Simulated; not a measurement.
input.yaml

```yaml
crystal:
  lattice:
    - [3.339119819, 0.0, 0.0]
    - [-1.6695599095, 2.8917625895, 0.0]
    - [0.0, 0.0, 5.1942832956]
  atoms:
    - { symbol: Sc, position: [0.3333333333, 0.6666666667, 0.25] }
    - { symbol: Sc, position: [0.6666666667, 0.3333333333, 0.75] }
hamiltonian:
  xc: b3lyp
  pseudopotentials:
    kind: paw
    paw:
      Sc: "pseudopotentials/Sc.paw"
basis:
  ecutwfc: 420
  fft_grid_basis: typed
kpoints:
  mp_grid: { grid: [6, 6, 3], shift: [0, 0, 0] }
magnetization:
  spin_polarized: false
scf:
  occupations: { method: fermi_dirac, width: 0.1 }
```

Output

```
Engine: dft, aarch64-unknown-linux-gnu
Pseudopotentials: kind: paw
Pseudopotential: Sc, paw, valence charge 11, recommended cutoff 420 eV (normal) 
Functional definition: B3LYP
  parameter a0 = 0.2
  parameter ax = 0.72
  parameter ac = 0.81
  exchange = (1 - a0 - ax)*slater_x + ax*b88_x + a0*exact_x
  correlation = (1 - ac)*vwn_rpa_c + ac*lyp_c
Crystal: 2 atoms, lattice volume = 50.156 Å³
Basis set: ecut = 420 eV, 977 PW (Γ), exchange–correlation on 48×48×72 points (8 copies of the dense FFT grid, shifted against one another)
Bands: 15, of which v1, the nominal top of the filled ones, is band 11 counted from 1 (10 counted from 0)
Symmetry: 24 space group operations
Space group: P63/mmc (ITA 194), of the structure as read, at distance tolerance 3.7e-5 Å
k-points: 14 of 108
Non-local potential: Sc, projectors of the file, l = 0: 3, l = 1: 2, l = 2: 3, l = 3: 1
PAW form: soft (Blöchl's): semilocal exchange-correlation on the pseudo side does not see the compensation charge
PAW frozen core: Sc, regenerated for the run's functional, and the local potential with it (the file was generated under x = pbe(κ = 0.804, μ = 0.2195149727645171), c = pbe(β = 0.06672455060314922))
PAW one-centre angular grid: Sc, 590 points (default); XC on 64 Gauss nodes
Initial density: superposition of atomic densities (neutral atoms: chi_scale 0, normalization atom), corrected by the library's trained network
Initial wavefunctions: pseudopotential atomic-orbital guess
Functional: x = 0.1 slater + 0.9 b88, c = 0.19 vwn_rpa + 0.81 lyp, warm-up for x = 0.08 slater + 0.72 b88 + 0.2 exact, c = 0.19 vwn_rpa + 0.81 lyp
SCF iter   1: F=—  HF=-4281.404029 eV  |F-HF|=—  |Δ(HF+E_count)|=         —  Δρ=7.32e-3  dr2=3.46e-2  ethr=1.77e-3  ⟨swp⟩=4.9  Hψ=823  notcnv=0
SCF iter   2: F=—  HF=-4281.398264 eV  |F-HF|=—  |Δ(HF+E_count)|=   5.76e-3  Δρ=4.53e-3  dr2=1.41e-2  ethr=1.57e-4  ⟨swp⟩=2.5  Hψ=427  notcnv=0
iter 3 solved again at ethr=1.45e-6 eV; its pass at ethr=6.42e-5 eV (dr2=3.18e-4 eV) is discarded
SCF iter   3: F=—  HF=-4281.396405 eV  |F-HF|=—  |Δ(HF+E_count)|=   1.86e-3  Δρ=8.39e-4  dr2=3.53e-4  ethr=1.45e-6  ⟨swp⟩=3.7  Hψ=996  notcnv=0
SCF iter   4: F=—  HF=-4281.396364 eV  |F-HF|=—  |Δ(HF+E_count)|=   4.14e-5  Δρ=1.01e-4  dr2=3.14e-6  ethr=1.45e-6  ⟨swp⟩=4.0  Hψ=533  notcnv=0
SCF iter   5: F=—  HF=-4281.396371 eV  |F-HF|=—  |Δ(HF+E_count)|=   7.49e-6  Δρ=2.26e-5  dr2=2.20e-7  ethr=1.43e-8  ⟨swp⟩=4.3  Hψ=528  notcnv=0
SCF iter   6: F=—  HF=-4281.396371 eV  |F-HF|=—  |Δ(HF+E_count)|=   1.74e-7  Δρ=3.02e-6  dr2=3.32e-9  ethr=1.00e-9  ⟨swp⟩=4.6  Hψ=494  notcnv=0
SCF iter   7: F=—  HF=-4281.396371 eV  |F-HF|=—  |Δ(HF+E_count)|=   7.87e-9  Δρ=1.73e-6  dr2=1.68e-9  ethr=1.51e-11  ⟨swp⟩=5.8  Hψ=708  notcnv=0
SCF iter   8: F=-4281.396372 eV  HF=-4281.396372 eV  |F-HF|=5.09e-11  |Δ(HF+E_count)|=   8.26e-7  Δρ=3.63e-7  dr2=9.19e-11  ethr=7.64e-12  ⟨swp⟩=4.0  Hψ=475  notcnv=0
SCF 1 converged in 8 iterations: F = -4281.396372 eV  dr2 = 9.19e-11
Initial density: handed on by an earlier stage of this run
Initial wavefunctions: those handed on with the density
Functional: x = 0.08 slater + 0.72 b88 + 0.2 exact, c = 0.19 vwn_rpa + 0.81 lyp
Frozen-core exchange: fock
iter 1 solved again at ethr=2.18e-4 eV; its pass at ethr=1.00e-1 eV (dr2=4.79e-2 eV) is discarded
SCF iter   1: F=—  HF=-4282.584716 eV  |F-HF|=—  |Δ(HF+E_count)|=         —  Δρ=1.22e-2  dr2=1.17e-1  ethr=2.18e-4  ⟨swp⟩=4.7  Hψ=1043  notcnv=0
eigensolver tolerance schedule calibrated: the retry pair's looser diagonalisation under-reported the residual by θ = 0.52 (0.19/decade); ethr = c·dr2/N_el runs at the constant in force after the calibration composes with the one it found (an armed cap, an earlier calibration), c = 2.7e-2
SCF iter   2: F=—  HF=-4282.581226 eV  |F-HF|=—  |Δ(HF+E_count)|=   3.49e-3  Δρ=3.05e-3  dr2=1.05e-2  ethr=1.20e-4  ⟨swp⟩=3.9  Hψ=673  notcnv=0
SCF iter   3: F=—  HF=-4282.586318 eV  |F-HF|=—  |Δ(HF+E_count)|=   5.09e-3  Δρ=1.36e-3  dr2=2.53e-3  ethr=6.44e-6  ⟨swp⟩=3.8  Hψ=544  notcnv=0
SCF iter   4: F=—  HF=-4282.589624 eV  |F-HF|=—  |Δ(HF+E_count)|=   3.31e-3  Δρ=2.61e-4  dr2=5.75e-4  ethr=1.05e-6  ⟨swp⟩=4.6  Hψ=592  notcnv=0
SCF iter   5: F=—  HF=-4282.591133 eV  |F-HF|=—  |Δ(HF+E_count)|=   1.51e-3  Δρ=1.01e-4  dr2=3.84e-4  ethr=4.70e-8  ⟨swp⟩=5.1  Hψ=717  notcnv=0
SCF iter   6: F=-4282.593127 eV  HF=-4282.593131 eV  |F-HF|=4.06e-6  |Δ(HF+E_count)|=   2.00e-3  Δρ=1.25e-4  dr2=6.94e-5  ethr=5.41e-9  ⟨swp⟩=6.1  Hψ=878  notcnv=0
SCF 2 stopped early in 6 iterations: F = -4282.593127 eV  dr2 = 6.94e-5
hybrid outer 1: dexx = +9.860e-2 eV, tail = 2.58e-4 eV
Frozen-core exchange: fock
SCF iter   1: F=—  HF=-4282.593255 eV  |F-HF|=—  |Δ(HF+E_count)|=         —  Δρ=7.67e-5  dr2=2.79e-5  ethr=4.05e-6  ⟨swp⟩=2.1  Hψ=422  notcnv=0
SCF iter   2: F=—  HF=-4282.593316 eV  |F-HF|=—  |Δ(HF+E_count)|=   6.13e-5  Δρ=5.83e-5  dr2=1.24e-5  ethr=9.54e-9  ⟨swp⟩=4.4  Hψ=613  notcnv=0
SCF iter   3: F=—  HF=-4282.593355 eV  |F-HF|=—  |Δ(HF+E_count)|=   3.88e-5  Δρ=2.58e-5  dr2=3.94e-7  ethr=8.74e-9  ⟨swp⟩=4.4  Hψ=563  notcnv=0
iter 4 solved again at ethr=1.13e-10 eV; its pass at ethr=1.18e-9 eV (dr2=2.49e-8 eV) is discarded
SCF iter   4: F=-4282.593356 eV  HF=-4282.593356 eV  |F-HF|=6.16e-9  |Δ(HF+E_count)|=   2.88e-7  Δρ=7.36e-6  dr2=4.20e-8  ethr=1.13e-10  ⟨swp⟩=2.9  Hψ=994  notcnv=0  defer=1
SCF 3 converged in 4 iterations: F = -4282.593356 eV  dr2 = 4.20e-8
hybrid outer 2: dexx = +2.592e-4 eV, tail = 4.86e-7 eV, Δε = 3.09e-2 eV (about 1.03e-3 eV left of the loop's levels)
hybrid SCF converged: 2 outer / 10 inner (+8 warm-up), last move |dexx| = 2.59e-4 eV, tail = 4.86e-7 eV
Stability not checked: this state was not tested for a lower state beside it, because the functional holds exact exchange (a hybrid, or Hartree-Fock), whose exchange loop this test does not read (fock_operator; see scf.lower_state_search)
Free energy (F): -4282.593356 eV
Frozen-core exchange: fock
Harris-Foulkes:  -4282.593356 eV  (|F-HF|=6.16e-9)
Internal energy: -4282.536915 eV  (E = F + TS)
E sigma→0 (E₀):  -4282.565136 eV
Entropy (-TS):   -0.056441 eV (-28.221 meV/atom)
Fermi energy:    9.274043 eV
--- Per-component energies (eV) ---
  E_band       = -387.244717
  E_kinetic    = 519.249942
  E_local      = -1692.652170  (includes V_loc(G=0)·N_el)
  E_nonlocal   = 163.509752
  E_hartree    = 574.826780
  E_xc         = -169.247909
  E_vxc        = -208.650789  (∫ρ·V_xc dr)
  E_exx        = -59.932801  (= α·E_x^exact, valence–valence)
  E_paw        = -1899.476037  (= ΣΔE_a)
  E_vpaw       = -198.488644  (= ΣTr[D̂ρ^β])
  E_aug_tail   = 0.000021  (compensation charges beyond the density's cutoff)
  E_ewald      = -1718.637907
  E_core_change = -0.176586  (= ΣΔE_core)
  E_smearing   = -0.056441  (= −TS)
  E_closure    = 0.000000  (closes the sum)
  Σ components = -4282.593356   (vs F -4282.593356, Δ=0.00e0)
--- Band table (eV; the first three rows and the last of 14) ---
  k-point 0: bands = ["-44.0219", "-43.9517", "-21.6684", "-21.2955", "-21.2955", "-21.2355", "-21.2317", "-21.2317", "3.1271", "7.2754", "10.1785", "11.7039", "11.7039", "11.9902", "12.1834"]
  k-point 1: bands = ["-44.0044", "-43.9694", "-21.5655", "-21.3480", "-21.2794", "-21.2794", "-21.2476", "-21.2476", "3.9366", "5.9598", "10.4837", "11.4725", "11.5421", "11.5421", "11.8142"]
  k-point 2: bands = ["-44.0099", "-43.9482", "-21.6331", "-21.3590", "-21.3165", "-21.2986", "-21.2520", "-21.2395", "3.7725", "7.7907", "9.6438", "10.8987", "11.8020", "12.0544", "12.1091"]
  k-point 13: bands = ["-43.9516", "-43.9516", "-21.5419", "-21.5419", "-21.4770", "-21.4021", "-21.3102", "-21.3102", "8.4995", "8.6479", "8.6682", "8.6682", "10.2431", "10.2431", "12.2399"]
```

The run behind this (2 atoms in its input) took 7.8 s on 4 threads (processor not recorded). The program was a development build.
